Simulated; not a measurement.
# SnI2: the band gap up the ladder of functionals

The task here is to estimate one member of a computed series from the others.

Program: an electronic-structure code. PAW datasets, plane waves. These are computed values for a spin-unpolarised cell that may be hypothetical; none is a measurement.

**The system as given**

The cell was relaxed beforehand with r2SCAN.

Space group Fm-3m (No. 225), cubic; conventional cell a = 7.829 Å, 39.99 Å³ an atom. Near Sn stand 8 I at 3.39 Å; near I stand 4 Sn at 3.39 Å.

Coordinates:

```cif
data_structure
_symmetry_space_group_name_H-M 'Fm-3m'
_symmetry_Int_Tables_number 225
_cell_length_a 7.8288
_cell_length_b 7.8288
_cell_length_c 7.8288
_cell_angle_alpha 90.000
_cell_angle_beta 90.000
_cell_angle_gamma 90.000
_cell_volume 479.83
loop_
_atom_site_label
_atom_site_type_symbol
_atom_site_symmetry_multiplicity
_atom_site_Wyckoff_symbol
_atom_site_fract_x
_atom_site_fract_y
_atom_site_fract_z
_atom_site_occupancy
Sn1 Sn 4 a 0.00000 0.00000 0.00000 1
I1 I 8 c 0.25000 0.75000 0.75000 1
```

The first run:

input.yaml reads:

```yaml
crystal:
  lattice:
    - [0.0, 3.9144020354, 3.9144020354]
    - [3.9144020354, 0.0, 3.9144020354]
    - [3.9144020354, 3.9144020354, 0.0]
  atoms:
    - { symbol: Sn, position: [0.0, 0.0, 0.0] }
    - { symbol: I, position: [0.25, 0.25, 0.25] }
    - { symbol: I, position: [0.75, 0.75, 0.75] }
kpoints:
  mp_grid: { grid: [6, 6, 6] }
  band_path:
    path:
      - [[0.0, 0.0, 0.0], [0.5, -2.989839196986e-35, 0.5], [0.625, 0.25, 0.625]]
      - [[0.375, 0.375, 0.75], [0.0, 0.0, 0.0], [0.5, 0.5, 0.5], [0.5, 0.25, 0.75], [0.5, -2.989839196986e-35, 0.5]]
    npoints: 10
hamiltonian:
  xc: pbe
scf:
  occupations: { method: fermi_dirac, width: 0.02 }
  n_extra_bands: 4
output:
  forces: true
  stress: true
  eigenvalues: true
```

Launch:

```console
$ dft run input.yaml --threads 2 --pin off --max-ram 2211MiB --backend cpu --events-out ev --progress --plain --runs-dir out
```

Among the steps run: PBE bands along the symmetry lines; r2SCAN; Single point with HSE06; PBE+SOC at the same geometry; Single point with PBE0; LDA; Quasiparticle levels, G0W0@PBE; G0W0 on PBE; DDH-PBE0 at the same geometry; Single point with HSE06+SOC; LC-ωPBE at the same geometry; r2SCANh at the same geometry.

One table of the session follows, with a row left open; its other results are not shown here.

```
                     level  gap (eV)
                       PBE      1.45
                    r2SCAN      1.75
                     HSE06      2.13
                   PBE+SOC      1.32
                      PBE0         ?
                       LDA      1.30
G0W0@PBE (358 empty bands)      2.10
G0W0@PBE (888 empty bands)      2.16
                  DDH-PBE0      2.07
                 HSE06+SOC      1.96
                   LC-ωPBE      6.43
                   r2SCANh      2.23
```

Estimate the missing values for PBE0.

The run gave: gap (eV): 2.78. In the column «gap (eV)» it lies between r2SCANh (2.23) and LC-ωPBE (6.43).

Meshes: PBE 6×6×6, r2SCAN 6×6×6, HSE06 4×4×4, PBE+SOC 6×6×6, PBE0 4×4×4, LDA 6×6×6, DDH-PBE0 4×4×4, HSE06+SOC 4×4×4, LC-ωPBE 4×4×4, r2SCANh 4×4×4.

What this shows: LDA gives the least gap, 1.30 eV, and LC-ωPBE the largest, 6.43 eV. Against G0W0@PBE, PBE is short by 0.71 eV, at 67 % of it, and r2SCAN 81 %. PBE0 lies 0.65 eV above HSE06, which differs from it by screening the long-range exchange. G0W0 here is at a finite number of bands, screening cutoff and k mesh, not at the basis limit.

Limits of these values: Warnings in the runs' records: stress scf threshold loose, stress exchange threshold loose.

Time and hardware: 12 timed runs behind this (inputs of 3 atoms) took 1.4 s to 8.2 min of wall time each (median 56 s), on 2 threads of Intel Xeon 6975P-C (Granite Rapids). Among them: LDA single point, 1.4 s; PBE band structure, 2 s; r2SCAN single point, 3 s; HSE06 single point, 55 s; PBE0 single point, 57 s; r2SCANh single point, 66 s. This isn't a like-for-like benchmark. The hosts were shared, and the program was a development build.
